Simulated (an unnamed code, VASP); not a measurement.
## One calculation of Ni, two programs

```xyz
1
Lattice="0.0000 1.7572 1.7572 1.7572 0.0000 1.7572 1.7572 1.7572 0.0000" Properties=species:S:1:pos:R:3 pbc="T T T"
Ni    0.0000    0.0000    0.0000
```

Alike in both runs: task single point; functional PBE; k mesh 15 × 15 × 15; occupations gaussian, width 0.01 eV; no spin polarisation.

|  | VASP | unnamed code |
| --- | --- | --- |
| version | VASP 6.6.1 | unnamed code |
| potentials or method | VASP PAW PBE potentials, release 64 (Ni) | plane waves (420 eV) with PAW, scalar-relativistic |
| plane-wave cutoff (eV) | 520 | 420 |
| valence electrons in the cell | 10 | 18 |

|  | VASP | unnamed code | unnamed code less VASP |
| --- | --- | --- | --- |
| pressure (GPa) | -0.8 | -0.8 | +0.02 |

The functional is the same, so the differences come from potentials, cutoffs and numerics. The two sets of potentials don't hold the same shells in valence.

Caveats: the run has no spin polarisation. Spin polarisation is off, so any magnetic state and its effect on volume and gap are missing.

Cost of the runs:

- unnamed code: 1.6 s of wall time on 1 thread of an Intel Xeon Platinum 8259CL (Skylake/Cascade Lake), started by `dft run input.yaml --threads 1 --pin off --max-ram 3584MiB --backend cpu --events-out ev --progress --plain --runs-dir out`.

Each run was timed once on a shared host, so it is rough. A run may also have computed things that aren't shown. The unnamed code was a development build.
